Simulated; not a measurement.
**ScGa6Fe5: reading a single point**

```
CELL_PARAMETERS angstrom
0.01763 0.00949 5.03405
4.26262 -4.35142 2.52371
4.21664 4.32367 -2.49403
ATOMIC_POSITIONS crystal
Fe 0.49656 0.75303 0.76655
Fe 0.49937 0.24252 0.23871
Ga 0.31607 0.17376 0.83731
Ga 0.66214 0.83363 0.17008
Ga 0.00259 0.34306 0.34283
Ga 0.99479 0.66148 0.67034
Sc 0.99223 0.00467 0.00067
Ga 0.35248 0.65271 0.34452
Ga 0.65623 0.34462 0.64797
Fe 0.49930 0.00759 0.50562
Fe 0.00955 0.99173 0.50033
Fe 0.50955 0.48759 0.00629
```

Level: PBE, no spin polarisation; 420 eV; 4×3×3 (shifted by 0, 0.5, 0 steps) mesh; fermi-dirac occupations (width 0.1 eV); the program, fixed geometry.

Task: Which element gives electrons and which takes them?

Result: Bader charges in e: Sc +1.47, Ga -0.16 to +0.03, Fe -0.24 to -0.21. In the mean Sc gives up most and Fe takes most.

Task: What happens at the Fermi level?

Result: It is a metal, with about 19 states/eV a cell as the mean within 0.25 eV of the Fermi level, mostly Fe d (85 %).

Task: Describe some of the short contacts.

Result: Fe–Fe at 2.42 Å: least valence density 0.41 e/Å³ and ELF 0.31 there. Fe–Ga at 2.46 Å: least valence density 0.36 e/Å³ and ELF 0.34 there. Ga–Ga at 2.66 Å: least valence density 0.27 e/Å³ and ELF 0.42 there. Both are smooth PAW fields, read partly inside the augmentation spheres.

Task: What is the formation energy?

Result: -0.04 eV an atom against the elements' usual phases (free molecules for gases, crystals otherwise, with no correction for O₂ or N₂), too near zero to call. Relaxing would lower it.

Origin: a cell with a point defect, so it need not be a known compound. Caveats: no spin polarisation, so a magnetic state may lie lower; the k mesh is coarse if the cell is a metal.

Timing: the run behind this (12 atoms in its input) took 94 s of wall time on 2 threads (processor not recorded). The program was a development build.
